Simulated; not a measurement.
What hybrid functionals make of YbS

Space group Fm-3m (No. 225). a = 5.677 Å, b = 5.677 Å, c = 5.677 Å, α = 90.00°, β = 90.00°, γ = 90.00°
| atom | site | symmetry | x | y | z |
| --- | --- | --- | --- | --- | --- |
| Yb | 4b | m-3m | 0.5000 | 0.0000 | 0.0000 |
| S | 4a | m-3m | 0.0000 | 0.0000 | 0.0000 |

All runs: unnamed code, plane waves and PAW, scalar-relativistic (no spin–orbit coupling), 6×6×6 k-mesh, Gaussian smearing of 0.05 eV, no spin polarisation. Semilocal reference PBE: gap zero (metallic on this mesh), pressure -2.7 GPa. The hybrids carry no U.

**Question.** Order these functionals by the gap that they give, smallest first.
A. HSE06-type hybrid with a screening parameter of 0.1 Å⁻¹
B. PBE0-type hybrid with an exact-exchange fraction of 0.5
C. HSE06
D. HSE06-type hybrid with a screening parameter of 0.3 Å⁻¹
E. r2SCANh

**Answer.** E (0.21 eV), D (0.74 eV), C (0.96 eV), A (1.28 eV), B (4.45 eV).

**Question.** What are the full results?

**Answer.** 
```tsv
functional	gap	pressure (GPa)	cutoff (eV)	core-seconds
PBE0-type hybrid with an exact-exchange fraction of 0.05	zero (metallic on this mesh)	-1.8	420	79
r2SCANh	0.21 eV	-1.4	500	130
HSE06-type hybrid with a screening parameter of 0.3 Å⁻¹	0.74 eV	1.0	420	89
HSE06	0.96 eV	1.0	420	90
HSE06-type hybrid with a screening parameter of 0.1 Å⁻¹	1.28 eV	1.0	420	97
PBE0-type hybrid with an exact-exchange fraction of 0.5	4.45 eV	2.5	420	100
```

The reference has no gap; r2SCANh, HSE06-type hybrid with a screening parameter of 0.3 Å⁻¹, HSE06, HSE06-type hybrid with a screening parameter of 0.1 Å⁻¹, PBE0-type hybrid with an exact-exchange fraction of 0.5 open one, while PBE0-type hybrid with an exact-exchange fraction of 0.05 leaves the cell metallic on this mesh. On shared hosts the hybrid runs at the reference's cutoff took roughly 30 to 40 times the core time of the semilocal one on the same mesh, with some more bands. Measured gap: 0.98 eV (optical; a printed reference work (data compilation, original work of 1971)); 1.10 eV (optical; a printed reference work (data compilation, original work of 1974)).

Caveats: core times come from shared hosts and scatter; filled bands differ between k-points; gaps are read on a coarse mesh; stress loosely converged.

YbS is known as a divalent semiconductor whose gap separates a filled, compact Yb 4f shell from empty states of mainly Yb 5d character. The metallic PBE result is therefore qualitatively wrong: semilocal exchange leaves the 4f electrons too weakly bound, so their levels run into the 5d band. Exact exchange binds the localised 4f states more strongly than the diffuse 5d states and pulls the two apart. A small admixture is not enough, while a fraction of 0.5 overshoots the measured gaps widely.

Among the three screened hybrids, the gap grows as exchange reaches further, yet the pressure stays at 1.0 GPa. This suggests that the longer-range part mainly shifts occupied against empty levels and hardly alters the bonding.

HSE06, at 0.96 eV, lies close to both optical values, but this doesn't establish that its 4f binding energy is right: spin-orbit splitting would raise the upper 4f levels and narrow an f–d gap, so the agreement probably rests partly on cancelling errors.

Hardware for the timed runs behind this: 4 threads of Arm Neoverse N1. The machines were shared, and the program was a development build.
